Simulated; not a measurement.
# H on Co(0001): change of the work function, part 2 of 4

Aim: the work function of Co(0001) at several coverages of H (fcc site), and the dipole that each adsorbate carries.

Plane-wave DFT, PBE, built-in PAW.

So far, work function, upper face (eV): step 2 (the clean slab) 4.93.

## Step 3: The covered slab, k-mesh 4×4×1, coverage 0.111 ML

System of this step: H/Co(0001). The cell holds 37 atoms: 36 Co and 1 H. Its edges and angles: a = 7.530 Å, b = 7.530 Å, c = 24.744 Å, α = 90.0°, β = 90.0°, γ = 60.0°. Vacuum lies along c.

The clean slab as it ended is repeated in the plane and the adsorbate is set on one face; the cell's size fixes the coverage, and the k-mesh shrinks with it to keep the sampling density about even. Adsorbate and upper layers relax, since the dipole depends on the height.

Contents of input.yaml:

```yaml
crystal:
  lattice:
    - [7.53, 0.0, 0.0]
    - [3.765, 6.5211712905, 0.0]
    - [0.0, 0.0, 24.744055234]
  atoms:
    - { symbol: Co, position: [0.2222222222, 0.2222222222, 0.3637237274], spin: 1.82 }
    - { symbol: Co, position: [0.0, 0.0, 0.4459903559], spin: 1.76 }
    - { symbol: Co, position: [0.2222222222, 0.2222222222, 0.5286527272], spin: 1.74 }
    - { symbol: Co, position: [0.0, 0.0, 0.6072745419], spin: 1.79 }
    - { symbol: Co, position: [0.2222222222, 0.5555555556, 0.3637237274], spin: 1.82 }
    - { symbol: Co, position: [0.0, 0.3333333333, 0.4459903559], spin: 1.76 }
    - { symbol: Co, position: [0.2222222222, 0.5555555556, 0.5286527272], spin: 1.74 }
    - { symbol: Co, position: [0.0, 0.3333333333, 0.6072745419], spin: 1.79 }
    - { symbol: Co, position: [0.2222222222, 0.8888888889, 0.3637237274], spin: 1.82 }
    - { symbol: Co, position: [0.0, 0.6666666667, 0.4459903559], spin: 1.76 }
    - { symbol: Co, position: [0.2222222222, 0.8888888889, 0.5286527272], spin: 1.74 }
    - { symbol: Co, position: [0.0, 0.6666666667, 0.6072745419], spin: 1.79 }
    - { symbol: Co, position: [0.5555555556, 0.2222222222, 0.3637237274], spin: 1.82 }
    - { symbol: Co, position: [0.3333333333, 0.0, 0.4459903559], spin: 1.76 }
    - { symbol: Co, position: [0.5555555556, 0.2222222222, 0.5286527272], spin: 1.74 }
    - { symbol: Co, position: [0.3333333333, 0.0, 0.6072745419], spin: 1.79 }
    - { symbol: Co, position: [0.5555555556, 0.5555555556, 0.3637237274], spin: 1.82 }
    - { symbol: Co, position: [0.3333333333, 0.3333333333, 0.4459903559], spin: 1.76 }
    - { symbol: Co, position: [0.5555555556, 0.5555555556, 0.5286527272], spin: 1.74 }
    - { symbol: Co, position: [0.3333333333, 0.3333333333, 0.6072745419], spin: 1.79 }
    - { symbol: Co, position: [0.5555555556, 0.8888888889, 0.3637237274], spin: 1.82 }
    - { symbol: Co, position: [0.3333333333, 0.6666666667, 0.4459903559], spin: 1.76 }
    - { symbol: Co, position: [0.5555555556, 0.8888888889, 0.5286527272], spin: 1.74 }
    - { symbol: Co, position: [0.3333333333, 0.6666666667, 0.6072745419], spin: 1.79 }
    - { symbol: Co, position: [0.8888888889, 0.2222222222, 0.3637237274], spin: 1.82 }
    - { symbol: Co, position: [0.6666666667, 0.0, 0.4459903559], spin: 1.76 }
    - { symbol: Co, position: [0.8888888889, 0.2222222222, 0.5286527272], spin: 1.74 }
    - { symbol: Co, position: [0.6666666667, 0.0, 0.6072745419], spin: 1.79 }
    - { symbol: Co, position: [0.8888888889, 0.5555555556, 0.3637237274], spin: 1.82 }
    - { symbol: Co, position: [0.6666666667, 0.3333333333, 0.4459903559], spin: 1.76 }
    - { symbol: Co, position: [0.8888888889, 0.5555555556, 0.5286527272], spin: 1.74 }
    - { symbol: Co, position: [0.6666666667, 0.3333333333, 0.6072745419], spin: 1.79 }
    - { symbol: Co, position: [0.8888888889, 0.8888888889, 0.3637237274], spin: 1.82 }
    - { symbol: Co, position: [0.6666666667, 0.6666666667, 0.4459903559], spin: 1.76 }
    - { symbol: Co, position: [0.8888888889, 0.8888888889, 0.5286527272], spin: 1.74 }
    - { symbol: Co, position: [0.6666666667, 0.6666666667, 0.6072745419], spin: 1.79 }
    - { symbol: H, position: [0.1111111111, 0.1111111111, 0.6362762726] }
magnetization:
  spin_polarized: true
kpoints:
  mp_grid: { grid: [4, 4, 1] }
hamiltonian:
  xc: pbe
scf:
  occupations: { method: fermi_dirac, width: 0.1 }
  convergence: { dr2_threshold: 1.0e-08 }
efield:
  axis: 3
  dipole_correction: true
  ramp_position: 0.97
  ramp_width: 0.06
relax:
  f_tol: 0.02
  max_steps: 60
  constraints:
    - { sites: [0, 1, 4, 5, 8, 9, 12, 13, 16, 17, 20, 21, 24, 25, 28, 29, 32, 33] }
output:
  write_potential: true
  write_density: true
  volumetric_format: npy
```

Started as:

```console
$ dft run input.yaml --threads 4 --pin off --max-ram 16384MiB --backend cpu --events-out ev --progress --plain --runs-dir out
```

Numbers of over 12 decimals in the logs are rounded to 6 here.

What it wrote:

```text
[...]
Crystal: 37 atoms, lattice volume = 1215.042 Å³
Basis set: ecut = 420 eV, 23783 PW (Γ), exchange–correlation on 108×108×360 points (8 copies of the dense FFT grid, shifted against one another)
Bands: 407, of which v1, the nominal top of the filled ones, is band 307 counted from 1 (306 counted from 0)
Symmetry: 6 space group operations
k-points: 4 of 16 (time reversal used)
[...]
Starting moments: Σ|m| = 63.99 μB on 36 of 37 sites
[...]
SCF iter   1: F=—  HF=-184529.299540 eV  |F-HF|=—  |Δ(HF+E_count)|=         —  Δρ=4.85e-2 (↑1.16e-2 ↓4.85e-2)  dr2=5.17e1  dr2_m=5.36e0  M=62.908 μB ∫|m|=65.042 μB  β_m=1.00  ethr=3.10e-3  p=-0.000 e·Å  D=-2.53e-6 V/Å  ΔV_dip=0.00 eV  dr2_dipole=1.18e-1  V_vac-E_F(+/−)=7.45/7.45 eV  ⟨swp⟩=8.6  Hψ=16024  notcnv=0  defer=297
[...]
SCF iter  17: F=-184544.947132 eV  HF=-184544.947132 eV  |F-HF|=7.28e-10  |Δ(HF+E_count)|=   1.57e-9  Δρ=3.02e-7 (↑8.10e-8 ↓3.02e-7)  dr2=1.35e-9  dr2_m=2.05e-10  M=61.224 μB ∫|m|=67.141 μB  ethr=1.37e-12  p=0.019 e·Å  D=2.79e-3 V/Å  ΔV_dip=-0.07 eV  dr2_dipole=8.55e-12  V_vac-E_F(+/−)=4.91/4.98 eV  ⟨swp⟩=6.5  Hψ=17892  notcnv=0
SCF 1 converged in 17 iterations: F = -184544.947132 eV  dr2 = 1.35e-9
[...]
relax step   1: F+E_penalty+E_count = -184544.94713188 eV  Δ(F+E_penalty+E_count) = +0.000e0 eV  max|allowed force component| = 1.125e0 eV/Å  Δτ_max = 0.0000 Å  (17 SCF iters, accepted)
[...]
SCF iter  12: F=-184545.041566 eV  HF=-184545.041566 eV  |F-HF|=5.03e-9  |Δ(HF+E_count)|=   3.14e-9  Δρ=4.83e-7 (↑2.44e-7 ↓4.83e-7)  dr2=3.53e-9  dr2_m=5.81e-10  M=61.258 μB ∫|m|=67.178 μB  ethr=1.00e-12  p=0.017 e·Å  D=2.58e-3 V/Å  ΔV_dip=-0.06 eV  dr2_dipole=2.44e-11  V_vac-E_F(+/−)=4.92/4.98 eV  ⟨swp⟩=5.8  Hψ=18362  notcnv=0
SCF 2 converged in 12 iterations: F = -184545.041566 eV  dr2 = 3.53e-9
relax step   2: F+E_penalty+E_count = -184545.04156573 eV  Δ(F+E_penalty+E_count) = -9.443e-2 eV  max|allowed force component| = 6.625e-1 eV/Å  Δτ_max = 0.1012 Å  (12 SCF iters, accepted)
SCF iter   1: F=—  HF=-184545.095160 eV  |F-HF|=—  |Δ(HF+E_count)|=         —  Δρ=1.16e-3 (↑1.10e-3 ↓1.16e-3)  dr2=3.22e-2  dr2_m=3.16e-3  M=61.297 μB ∫|m|=67.212 μB  β_m=1.00  ethr=7.70e-5  p=0.017 e·Å  D=2.58e-3 V/Å  ΔV_dip=-0.06 eV  dr2_dipole=2.86e-4  V_vac-E_F(+/−)=4.92/4.98 eV  ⟨swp⟩=4.6  Hψ=8203  notcnv=0  defer=417
[...]
SCF iter  14: F=-184545.090389 eV  HF=-184545.090389 eV  |F-HF|=3.32e-9  |Δ(HF+E_count)|=   2.42e-9  Δρ=5.87e-7 (↑1.66e-7 ↓5.87e-7)  dr2=6.79e-9  dr2_m=5.93e-10  M=61.317 μB ∫|m|=67.242 μB  ethr=1.00e-12  p=0.014 e·Å  D=2.15e-3 V/Å  ΔV_dip=-0.05 eV  dr2_dipole=1.92e-10  V_vac-E_F(+/−)=4.93/4.98 eV  ⟨swp⟩=6.8  Hψ=16324  notcnv=0
SCF 3 converged in 14 iterations: F = -184545.090389 eV  dr2 = 6.79e-9
relax step   3: F+E_penalty+E_count = -184545.09038931 eV  Δ(F+E_penalty+E_count) = -4.882e-2 eV  max|allowed force component| = 5.872e-2 eV/Å  Δτ_max = 0.1647 Å  (14 SCF iters, accepted)
SCF iter   1: F=—  HF=-184545.091331 eV  |F-HF|=—  |Δ(HF+E_count)|=         —  Δρ=8.98e-5 (↑8.56e-5 ↓8.98e-5)  dr2=1.74e-4  dr2_m=2.24e-5  M=61.314 μB ∫|m|=67.239 μB  β_m=1.00  ethr=3.67e-7  p=0.014 e·Å  D=2.15e-3 V/Å  ΔV_dip=-0.05 eV  dr2_dipole=3.02e-6  V_vac-E_F(+/−)=4.93/4.98 eV  ⟨swp⟩=3.1  Hψ=6929  notcnv=0  defer=417
[...]
SCF iter  10: F=-184545.090796 eV  HF=-184545.090796 eV  |F-HF|=3.41e-9  |Δ(HF+E_count)|=   9.92e-9  Δρ=5.74e-7 (↑1.42e-7 ↓5.74e-7)  dr2=6.86e-9  dr2_m=6.58e-10  M=61.312 μB ∫|m|=67.236 μB  ethr=1.00e-12  p=0.015 e·Å  D=2.19e-3 V/Å  ΔV_dip=-0.05 eV  dr2_dipole=3.57e-10  V_vac-E_F(+/−)=4.93/4.98 eV  ⟨swp⟩=6.5  Hψ=18129  notcnv=0
SCF 4 converged in 10 iterations: F = -184545.090796 eV  dr2 = 6.86e-9
[...]
relax step   4: F+E_penalty+E_count = -184545.09079581 eV  Δ(F+E_penalty+E_count) = -4.065e-4 eV  max|allowed force component| = 4.268e-3 eV/Å  Δτ_max = 0.0139 Å  (10 SCF iters, accepted)
NSCF: frozen V_eff on 4 k-points
[...]
SCF converged after 10 iterations
Magnetization: 61.3116 μB (337.1558 up, 275.8442 down)
Absolute magnetization: 67.2549 μB (∫|ρ↑−ρ↓|, with the PAW one-centre terms)
[...]
Per-site moments (μB) at R_I (Å): [(1.822543, 1.030734), (1.757050, 1.030734), (1.763716, 0.998913), (1.522995, 0.716766), (1.821912, 1.030734), (1.757050, 1.030734), (1.737764, 0.998212), (1.522995, 0.716766), (1.822543, 1.030734), (1.755637, 1.030734), (1.763716, 0.998913), (1.805696, 0.997768), (1.821912, 1.030734), (1.757050, 1.030734), (1.737764, 0.998212), (1.522995, 0.716766), (1.821912, 1.030734), (1.758849,  [...]
Free energy (F): -184545.090796 eV
[...]
Internal energy: -184543.897606 eV  (E = F + TS)
E sigma→0 (E₀):  -184544.494201 eV
Entropy (-TS):   -1.193190 eV (-32.248 meV/atom)
Fermi energy:    2.768948 eV
Dipole field:    D = 0.002200 V/Å  (p = 0.014775 e·Å, saw-weighted, corrected)
Work function:   Φ+ = 4.9261 eV   Φ− = 4.9806 eV
[...]
--- Forces (eV/Å), atoms counted from 1 ---
  atom   1  Co     0.00247852     0.00143097     0.50082952
  atom   2  Co    -0.00640115    -0.00369570    -0.48567292
  atom   3  Co    -0.00369633    -0.00213408     0.00272345
  atom   4  Co    -0.00219942    -0.00126984     0.00311244
  atom   5  Co     0.00007562    -0.00004366     0.49633766
  atom   6  Co    -0.00000000     0.00739141    -0.48567292
  atom   7  Co    -0.00097137     0.00056082    -0.00112983
  atom   8  Co     0.00000000     0.00253968     0.00311244
  atom   9  Co     0.00000000    -0.00286194     0.50082952
  atom  10  Co    -0.01721868     0.00994121    -0.49688132
  atom  11  Co     0.00000000     0.00426816     0.00272345
  atom  12  Co    -0.00314041     0.00181312    -0.00259391
  atom  13  Co     0.00000000     0.00008732     0.49633766
  atom  14  Co     0.00640115    -0.00369570    -0.48567292
  atom  15  Co     0.00000000    -0.00112164    -0.00112983
  atom  16  Co     0.00219942    -0.00126984     0.00311244
  atom  17  Co    -0.00007562    -0.00004366     0.49633766
  atom  18  Co     0.00576049     0.00332582    -0.51682604
  atom  19  Co     0.00097137     0.00056082    -0.00112983
  atom  20  Co     0.00268667     0.00155115    -0.00336192
  atom  21  Co    -0.00123849     0.00071504     0.50140861
  atom  22  Co    -0.00000000    -0.00665165    -0.51682604
  atom  23  Co    -0.00290706     0.00167839     0.00073790
  atom  24  Co     0.00000000    -0.00310230    -0.00336192
  atom  25  Co    -0.00247852     0.00143097     0.50082952
  atom  26  Co    -0.00000000    -0.01988242    -0.49688132
  atom  27  Co     0.00369633    -0.00213408     0.00272345
  atom  28  Co    -0.00000000    -0.00362623    -0.00259391
  atom  29  Co     0.00000000    -0.00143009     0.50140861
  atom  30  Co    -0.00576049     0.00332582    -0.51682604
  atom  31  Co     0.00000000    -0.00335678     0.00073790
  atom  32  Co    -0.00268667     0.00155115    -0.00336192
  atom  33  Co     0.00123849     0.00071504     0.50140861
  atom  34  Co     0.01721868     0.00994121    -0.49688132
  atom  35  Co     0.00290706     0.00167839     0.00073790
  atom  36  Co     0.00314041     0.00181312    -0.00259391
  atom  37  H      0.00000000    -0.00000000     0.00395120
  max |Σ_I F_I| component: 2.15e-6 eV/Å
--- Band table (eV; the first three rows and the last of 8) ---
  k-point 0 ↑: bands = [... 303 lower, 1.6150, 1.6198, 1.6198, 1.6215, 1.6264, 1.6264, 1.6289, 1.6312, ... 96 higher]
  k-point 1 ↑: bands = [... 303 lower, 1.6178, 1.6243, 1.6247, 1.6253, 1.6473, 1.6841, 1.6854, 1.6965, ... 96 higher]
  k-point 2 ↑: bands = [... 303 lower, 1.6673, 1.6796, 1.6813, 1.6909, 1.6985, 1.7019, 1.7067, 1.7072, ... 96 higher]
  k-point 3 ↓: bands = [... 303 lower, 3.6229, 3.6386, 3.6574, 3.6681, 3.6730, 3.6810, 3.6861, 3.6905, ... 96 higher]
--- Relaxed structure (4 steps of the walk, 4 accepted, 0 SCFs on fresh bases) ---
  F+E_penalty+E_count = -184545.09079581 eV   max|allowed force component| = 4.268e-3 eV/Å
  atoms:
    - { symbol: Co, position: [0.222222, 0.222222, 0.3637237274] }
    - { symbol: Co, position: [1.1111101403313757e-11, 1.1111101403313758e-11, 0.4459903559] }
    - { symbol: Co, position: [0.222249, 0.222249, 0.528699] }
    - { symbol: Co, position: [-0.000458845, -0.000458845, 0.608085] }
    - { symbol: Co, position: [0.222222, 0.555556, 0.3637237274] }
    - { symbol: Co, position: [1.1111084274872951e-11, 0.333333, 0.4459903559] }
    - { symbol: Co, position: [0.222315, 0.555509, 0.528497] }
    - { symbol: Co, position: [-0.000458845, 0.334251, 0.608085] }
    - { symbol: Co, position: [0.222222, 0.888889, 0.3637237274] }
    - { symbol: Co, position: [-2.2222279572048365e-11, 0.666667, 0.4459903559] }
    - { symbol: Co, position: [0.222249, 0.888835, 0.528699] }
    - { symbol: Co, position: [-0.000161384, 0.666747, 0.606982] }
    - { symbol: Co, position: [0.555556, 0.222222, 0.3637237274] }
    - { symbol: Co, position: [0.333333, 1.1111101403313758e-11, 0.4459903559] }
    - { symbol: Co, position: [0.555509, 0.222315, 0.528497] }
    - { symbol: Co, position: [0.334251, -0.000458845, 0.608085] }
    - { symbol: Co, position: [0.555556, 0.555556, 0.3637237274] }
    - { symbol: Co, position: [0.333333, 0.333333, 0.4459903559] }
    - { symbol: Co, position: [0.555509, 0.555509, 0.528497] }
    - { symbol: Co, position: [0.333823, 0.333823, 0.606925] }
    - { symbol: Co, position: [0.555556, 0.888889, 0.3637237274] }
    - { symbol: Co, position: [0.333333, 0.666667, 0.4459903559] }
    - { symbol: Co, position: [0.555279, 0.889027, 0.528726] }
    - { symbol: Co, position: [0.333823, 0.665688, 0.606925] }
    - { symbol: Co, position: [0.888889, 0.222222, 0.3637237274] }
    - { symbol: Co, position: [0.666667, -2.2222234688031943e-11, 0.4459903559] }
    - { symbol: Co, position: [0.888835, 0.222249, 0.528699] }
    - { symbol: Co, position: [0.666747, -0.000161384, 0.606982] }
    - { symbol: Co, position: [0.888889, 0.555556, 0.3637237274] }
    - { symbol: Co, position: [0.666667, 0.333333, 0.4459903559] }
    - { symbol: Co, position: [0.889027, 0.555279, 0.528726] }
    - { symbol: Co, position: [0.665688, 0.333823, 0.606925] }
    - { symbol: Co, position: [0.888889, 0.888889, 0.3637237274] }
    - { symbol: Co, position: [0.666667, 0.666667, 0.4459903559] }
    - { symbol: Co, position: [0.889027, 0.889027, 0.528726] }
    - { symbol: Co, position: [0.666747, 0.666747, 0.606982] }
    - { symbol: H, position: [0.111111, 0.111111, 0.646465] }
```

It took 17 min on 4 threads of Arm Neoverse V2, shared host; peak memory 9.6 GiB; 64 min of CPU time.

Step by step:

```csv
step,energy less that of the first step (eV),largest force component (eV/Å)
1,0.0000,1.1247
2,-0.0944,0.6625
3,-0.1433,0.0587
4,-0.1437,0.0043
```

Forces are held to the 6 operations that the run works with; a distortion that breaks them can't arise in this run.

The atoms that moved most (Å):

```csv
atom,dx,dy,dz,length
H37,0.000,0.000,0.252,0.252
Co4,-0.005,-0.003,0.020,0.021
Co8,0.000,0.006,0.020,0.021
Co16,0.005,-0.003,0.020,0.021
Co24,0.000,-0.006,-0.009,0.011
Co20,0.006,0.003,-0.009,0.011
Co32,-0.006,0.003,-0.009,0.011
Co36,0.001,0.001,-0.007,0.007
```

Final coordinates:

```
Co H
1.0
     7.53000    0.00000    0.00000
     3.76500    6.52117    0.00000
     0.00000    0.00000   24.74406
Co H
36 1
Direct
  0.22222 0.22222 0.36372
  0.00000 0.00000 0.44599
  0.22225 0.22225 0.52870
  0.99954 0.99954 0.60808
  0.22222 0.55556 0.36372
  0.00000 0.33333 0.44599
  0.22232 0.55551 0.52850
  0.99954 0.33425 0.60808
  0.22222 0.88889 0.36372
  0.00000 0.66667 0.44599
  0.22225 0.88883 0.52870
  0.99984 0.66675 0.60698
  0.55556 0.22222 0.36372
  0.33333 0.00000 0.44599
  0.55551 0.22232 0.52850
  0.33425 0.99954 0.60808
  0.55556 0.55556 0.36372
  0.33333 0.33333 0.44599
  0.55551 0.55551 0.52850
  0.33382 0.33382 0.60693
  0.55556 0.88889 0.36372
  0.33333 0.66667 0.44599
  0.55528 0.88903 0.52873
  0.33382 0.66569 0.60693
  0.88889 0.22222 0.36372
  0.66667 0.00000 0.44599
  0.88883 0.22225 0.52870
  0.66675 0.99984 0.60698
  0.88889 0.55556 0.36372
  0.66667 0.33333 0.44599
  0.88903 0.55528 0.52873
  0.66569 0.33382 0.60693
  0.88889 0.88889 0.36372
  0.66667 0.66667 0.44599
  0.88903 0.88903 0.52873
  0.66675 0.66675 0.60698
  0.11111 0.11111 0.64646
```

This step gave:

```
energy at zero smearing        : -184544.4942 eV
total moment                   : 61.31 μB
work function, upper face      : 4.926 eV
work function, lower face      : 4.981 eV
dipole along the normal        : 0.01477 e·Å
step between the vacuum levels : -0.05445 eV
```

Running mean over 2.03561 Å of the planar mean; the ramp of the sawtooth is left out. Electron's electrostatic potential energy less the Fermi level against z:

z (Å), electron's electrostatic potential energy less the Fermi level (eV) and a bar from the least value:
```
      3.5        5.0 ##############################
      4.0        5.0 ##############################
      4.5        5.0 ##############################
      5.0        5.0 ##############################
      5.5        5.0 ##############################
      6.0        4.9 ##############################
      6.5        4.8 ##############################
      7.0        4.2 #############################
      7.5        1.9 ########################
      8.0       -3.5 ###############
      8.5       -8.6 #####
      9.0      -10.3 ##
      9.5      -10.5 ##
     10.0      -10.5 ##
     10.5      -10.5 ##
     11.0      -10.6 ##
     11.5      -10.5 ##
     12.0      -10.5 ##
     12.5      -10.5 ##
     13.0      -10.6 ##
     13.5      -11.1 #
     14.0      -11.5 
     14.5      -11.2 #
     15.0      -10.5 ##
     15.5       -8.9 #####
     16.0       -4.0 ##############
     16.5        1.5 ########################
     17.0        4.0 ############################
     17.5        4.7 #############################
     18.0        4.9 ##############################
     18.5        4.9 ##############################
     19.0        4.9 ##############################
     19.5        4.9 ##############################
     20.0        4.9 ##############################
     20.5        4.9 ##############################
     21.0        4.9 ##############################
     21.5        4.9 ##############################
```

Site moment by element, in μB:

```csv
element,atoms,mean,spread (r.m.s.),least,largest
Co,36,1.76,0.08,1.52,1.82
H,1,-0.02,0.00,-0.02,-0.02
```

The atoms farthest from the mean of their element:

```csv
atom,"x, y, z (Å)",site moment (μB)
Co8,"1.26, 2.18, 15.05",1.52
Co16,"2.52, 0.00, 15.05",1.52
Co4,"-0.01, 0.00, 15.05",1.52
Co21,"7.53, 5.80, 9.00",1.82
Co33,"10.04, 5.80, 9.00",1.82
Co29,"8.79, 3.62, 9.00",1.82
Co1,"2.51, 1.45, 9.00",1.82
Co9,"5.02, 5.80, 9.00",1.82
```

The relaxation took 4 steps and lowered the energy by 0.14 eV; the largest force on the free atoms ends at 0.0043 eV/Å.

The covered face has 4.93 eV, +0.00 eV against the clean one; the bare back face has moved by -0.01 eV, a measure of how thin the slab is.

(Part 2 of 4 ends here.)

[Logs are printed without paths, hosts, clocks, repeated set-up lines and the standing remarks that a program may print on its own settings, such as how far it seeks lower states.]

[Hosts, paths, dates, database ids (printed as entryN), source tags and the programs' standing remarks are cut or masked in the printed files.]

[Maps of the electrostatic potential energy from the program leave out the sawtooth potential of an applied field or a dipole correction, so their vacuum need not be flat; planar profiles and work functions include it.]
